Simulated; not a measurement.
## Notes on Na2Ge2H7

```
CELL_PARAMETERS angstrom
3.47341 3.25944 0.02519
3.49600 -3.28400 -0.06602
0.04095 -0.09952 -7.04918
ATOMIC_POSITIONS crystal
H 0.86625 0.76693 0.27114
H 0.22018 0.15290 0.26613
H 0.76223 0.79630 0.72560
H 0.65509 0.31774 0.57631
H 0.30047 0.68117 0.08367
H 0.34331 0.65565 0.41294
H 0.64880 0.30662 0.92789
Na 0.33403 0.62941 0.74609
Na 0.68113 0.32533 0.21521
Ge 0.83672 0.20212 0.78373
Ge 0.16839 0.84423 0.23622
```

Method: r2SCAN, no spin polarisation; PAW, plane waves to 500 eV, 4×4×3 (shifted by 0.5, 0, 0.5 steps) mesh, fermi-dirac occupations (width 0.1 eV), atoms fixed.

(1) What does the stress say?

(2) What do density and ELF say about some of the short contacts?

(3) What is the formation energy?

(4) What happens at the Fermi level?

(5) Which element gives electrons and which takes them?

Origin: a cell with a point defect, so it need not be a known compound. Caveats: the k mesh is coarse if the cell is a metal; atoms or cell far from equilibrium.

Results:

(1) The pressure is 0.6 GPa (compression positive), so with the atoms held at these fractions the cell would first expand; the forces are large, so a full relaxation may end otherwise. The principal stresses -3.3, 0.1, 5.1 GPa differ, so its shape would change too.

(2) H–Ge at 1.44 Å: least valence density 1.03 e/Å³ and ELF 0.67 there. Na–H at 2.03 Å: least valence density 0.13 e/Å³ and ELF 0.02 there. Both are smooth PAW fields, read partly inside the augmentation spheres.

(3) 0.23 eV an atom against the elements' usual phases (free molecules for gases, crystals otherwise, with no correction for O₂ or N₂), so at this geometry it isn't bound against them. Relaxing would lower it.

(4) It is a metal, with about 2.6 states/eV a cell as the mean within 0.25 eV of the Fermi level, mostly Ge p (36 %), H s (27 %) and Na s (17 %).

(5) Bader charges in e: Na +0.85, Ge +0.29 to +1.10, H -0.53 to -0.40. In the mean Na gives up most and H takes most.

Run time: the run behind this (11 atoms in its input) took 2.3 min on 2 threads (processor not recorded). The program was a development build.
